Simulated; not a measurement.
## From three elastic constants to directional properties of BAs

Computed with DFT HSE06, scalar-relativistic, plane waves, PAW. Plane waves to 420 eV; Γ-centred k mesh 8×8×8; fixed occupations. No spin polarisation.

The cell is fixed (symmetry leaves no force on the atoms) and stands under -0.1 GPa:
```
CELL_PARAMETERS angstrom
0.00000 2.38610 2.38610
2.38610 0.00000 2.38610
2.38610 2.38610 0.00000
ATOMIC_POSITIONS crystal
B 0.00000 0.00000 0.00000
As 0.25000 0.25000 0.25000
```

The cell is the ideal cubic zincblende prototype.

With ions relaxed, on the cubic axes: C11 = 295.3, C12 = 70.6, C44 = 160.2 GPa. The density is 5.240 g/cm³.

Problem. Is the crystal stable against strain, and how anisotropic is it?

Solution. Born's conditions hold: C11 + 2C12 = 436.5, C11 − C12 = 224.7 and C44 = 160.2 GPa are all positive. B = (C11 + 2C12)/3 = 145.5 GPa. The two shear moduli are C44 and C′ = (C11 − C12)/2 = 112.3 GPa, so Zener's ratio is A = C44/C′ = 1.43: the tetragonal shear C′ is the soft one, as in many fcc and bcc metals and zincblende crystals. The Cauchy pressure C12 − C44 is -89.5 GPa; it would vanish for pair forces between atoms on inversion centres at zero pressure, and a negative value is usual with directional bonding, though many-body forces give one in some ionic oxides too.

Problem. Give the sound speeds along the three symmetry directions.

Solution. The Christoffel equation gives ρv² for each branch:
```csv
direction,branch,ρv²,GPa,v (m/s)
[100],L,C11,295.3,7507
[100],T (×2),C44,160.2,5529
[110],L,(C11 + C12 + 2C44)/2,343.1,8092
[110],"T, u ∥ [001]",C44,160.2,5529
[110],"T, u ∥ [1-10]",(C11 − C12)/2,112.3,4631
[111],L,(C11 + 2C12 + 4C44)/3,359.1,8278
[111],T (×2),(C11 − C12 + C44)/3,128.3,4948
```

In a piezoelectric crystal some branches stiffen further, which is left out.

Problem. How does Young's modulus depend on direction?

Solution. Inverting gives S11 = 3.731, S12 = -0.720, S44 = 6.244 TPa⁻¹. Along a unit vector (l, m, n), 1/E = S11 − 2(S11 − S12 − S44/2)(l²m² + m²n² + n²l²), where the last bracket is 0, 1/4 and 1/3 for [100], [110] and [111]: E = 268, 326 and 352 GPa. With A > 1 the body diagonal is stiffest. For a film on (001), the biaxial modulus is C11 + C12 − 2C12²/C11 = 332 GPa and the normal strain is −2C12/C11 = -0.48 times the in-plane one.

Cost: 2 runs of about 3.6 core-hours in all, on Intel Xeon Platinum 8259CL (Skylake/Cascade Lake) (shared hosts).